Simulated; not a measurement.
The cell below belongs to a search over invented structures; it isn't taken from experiment.

Input and command of a plane-wave DFT calculation:

```yaml
crystal:
  lattice:
    - [3.4270010572, -2.902e-07, 0.0]
    - [-1.7135002772, 2.9678701194, 0.0]
    - [0.0, 0.0, 36.12363664]
  atoms:
    - { symbol: In, position: [0.0, 0.0, 0.2412854283] }
    - { symbol: In, position: [0.3333333333, 0.6666666667, 0.3400513903] }
    - { symbol: O, position: [0.3333333333, 0.6666666667, 0.2681438798], spin: 0.61 }
    - { symbol: O, position: [0.6666666667, 0.3333333333, 0.2158731891], spin: 0.45 }
    - { symbol: O, position: [0.6666666667, 0.3333333333, 0.3654636295], spin: 0.45 }
    - { symbol: O, position: [0.0, 0.0, 0.3131929388], spin: 0.61 }
  periodic: [true, true, false]
basis:
  ecutwfc: 420
kpoints:
  mp_grid: { grid: [12, 12, 1] }
hamiltonian:
  xc: pbe
  dispersion: d3bj
scf:
  occupations: { method: gaussian, width: 0.1 }
output:
  forces: true
  stress: true
  eigenvalues: true
  populations: true
magnetization:
  spin_polarized: true
relax:
  adjacent_minimum: "off"
  f_tol: 0.01
  max_steps: 80
  cell: { stress_2d_tol: 0.02 }
```

```bash
dft run input.yaml --threads 1 --pin off --max-ram 2560MiB --backend cpu --events-out ev --progress --plain --runs-dir out
```

Processor: Intel(R) Xeon(R) Processor @ 2.50GHz (Skylake/Cascade Lake), 1 thread, on a host shared with other jobs.

Question: How long does it run, and how much memory does it take?

Answer: About 10 min, peak memory 0.83 GiB. It solves 33 bands at 19 k points (after reduction by symmetry) with about 7189 plane waves (on the last cell), in 71 SCF iterations over 6 ionic steps.
